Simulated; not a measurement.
All numbers below come from an electronic-structure code, DFT PBE, scalar-relativistic, plane waves, PAW. Settings: cutoff 420 eV, Γ-centred meshes spaced at most about 0.3 Å⁻¹, and about 0.25 Å⁻¹ or finer for metals (2π included), Gaussian smearing. No spin polarisation.

These are static total energies at zero pressure.

Compare these two cells of B2As, each relaxed at this level.

1.

```
B As
1.0
     1.47987    0.85440    5.39105
    -1.47987    0.85440    5.39105
     0.00000   -1.70881    5.39105
B As
2 1
Direct
  0.15227 0.15227 0.15227
  0.48937 0.48937 0.48937
  0.02506 0.02506 0.02506
```

2.

```
B As
1.0
     3.49297   -1.52504    0.00000
     3.49297    1.52504    0.00000
    -0.03693    0.00000    3.39041
B As
2 1
Direct
  0.20549 0.20549 0.47946
  0.79451 0.79451 0.52054
  0.00000 0.00000 0.00000
```

Question: Which is lower in energy, and by how much?

Answer: Cell 2 is lower, by 142 meV/atom. Cell 1 has space group R3m (No. 160), 13.6 Å³/atom and no gap on its mesh; cell 2 has space group C2/m (No. 12), 12.0 Å³/atom and no gap. Counting As atoms around B (those within 1.25 times the shortest such distance or 1.15 times the sum of covalent radii; the shortest distance is added where it is long for a bond; a slash parts the counts of unlike sites), cell 1 has B 1/3 from 2.7 Å and cell 2 has B 2. Cell 1 holds B–B nets (shortest 1.71 Å); cell 2 holds B–B chains (shortest 1.65 Å). Even the lower one lies +0.50 eV/atom against the reference forms of the elements (uncorrected), so neither is stable at this level. In cell 1, around B on its first site lie 3 B at 1.71 Å and 1 As at 2.06 Å; B on its second site has 3 B at 1.71 Å; As has 1 B at 2.06 Å. In cell 2, B has 2 B at 1.65 Å, 1 As at 2.16 Å and 1 As at 2.29 Å; around As lie 2 B at 2.16 Å and 2 B at 2.29 Å. Both come from invented guesses.

No dispersion correction is applied, so the spacing and binding between layers, chains or molecules are poorly described (R3m), and this can change margins and order among such cells. In R3m, C2/m an odd number of electrons in the primitive cell allows no gap without spin; a larger cell or a magnetic state could open one. Cells relaxed within their symmetry can be saddle points.
